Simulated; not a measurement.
The cell of ZnPd₄F₃ is invented: random cell by space group and Wyckoff sites (Cmmm, No. 65). Lengths were set from tabulated atomic sizes, so they are only a guess.

Space group Cmmm (No. 65). a = 5.188 Å, b = 6.871 Å, c = 5.920 Å, α = 90.00°, β = 90.00°, γ = 90.00°
```tsv
atom	site	symmetry	x	y	z
Zn	2d	mmm	0.0000	0.0000	0.5000
Pd	8m	..2	0.2500	0.2500	0.2152
F	4f	..2/m	0.2500	0.2500	0.5000
F	2a	mmm	0.0000	0.0000	0.0000
```

Computed with DFT PBE, scalar-relativistic, plane waves, PAW. Cutoff 420 eV, Gaussian smearing, Γ-centred meshes. Cell and atoms relax first on a coarse mesh, the cell is then made exact in the group found at 0.06 to 0.08 Å, and last on a converged mesh; the steps can't lower the symmetry of their start. No spin polarisation.

A guess keeps its type if space group and coordination stay and the shape of the cell changes little (axis ratios within about 15 %, angles within 6°); the volume may change.

Problem. Will the relaxed cell still be of the starting type?

Solution. It doesn't keep its type. The symmetry goes from Cmmm (No. 65) to P4/mmm (No. 123). The volume per atom grows by 15.0 %, from 13.2 to 15.2 Å³. The shortest distance goes from 1.69 Å (Pd–F) to 2.00 Å (Zn–F). Counting neighbours within 15 % of an atom's shortest distance, the start has F 2/8, Pd 1, Zn 4 and the end F 2/8, Pd 4, Zn 4. In detail, at the end Zn is surrounded by 4 F at 2.00 Å and 8 Pd at 3.15 Å; around Pd lie 3 F at 2.42–2.43 Å, 5 Pd at 2.73–2.83 Å and 2 Zn at 3.15 Å; around F on a site of symmetry mmm lie 2 Zn at 2.00 Å and 2 Pd at 2.43 Å; 1 more site not described.

```cif
data_structure
_symmetry_space_group_name_H-M 'P4/mmm'
_symmetry_Int_Tables_number 123
_cell_length_a 3.9981
_cell_length_b 3.9981
_cell_length_c 7.5894
_cell_angle_alpha 90.000
_cell_angle_beta 90.000
_cell_angle_gamma 90.000
_cell_volume 121.31
loop_
_atom_site_label
_atom_site_type_symbol
_atom_site_symmetry_multiplicity
_atom_site_Wyckoff_symbol
_atom_site_fract_x
_atom_site_fract_y
_atom_site_fract_z
_atom_site_occupancy
Zn1 Zn 1 b 0.00000 0.00000 0.50000 1
Pd1 Pd 4 i 0.00000 0.50000 0.17981 1
F1 F 2 e 0.00000 0.50000 0.50000 1
F2 F 1 a 0.00000 0.00000 0.00000 1
```

The last run used an 8×8×4 mesh (in the run's order of axes) for its 8-atom cell and Gaussian smearing of 0.10 eV. An odd number of electrons in the primitive cell allows no gap without spin; a larger cell or a magnetic state could open one. The cell is a metal run without spin; a magnetic state may lie lower. A structure relaxed within its symmetry needn't be a true minimum. Another cell of the same search, in Cmmm, lies 105 meV/atom lower, so this cell isn't the stable form at this level.

In counts of neighbours, a slash parts the counts of unlike sites.

Wall times with 8 atoms in the input, where recorded: PBE single point (2 runs), 17 s each; PBE cell relaxation (3 runs), 67 s to 3.5 min each. They ran on one thread of Intel Xeon 6975P-C (Granite Rapids). Launch command: `dft run input.yaml --threads 1 --pin off --max-ram 2560MiB --backend cpu --events-out ev --progress --plain --runs-dir out`. Each time covers all that its run computed. The hosts were shared with other jobs. The program was a development build.
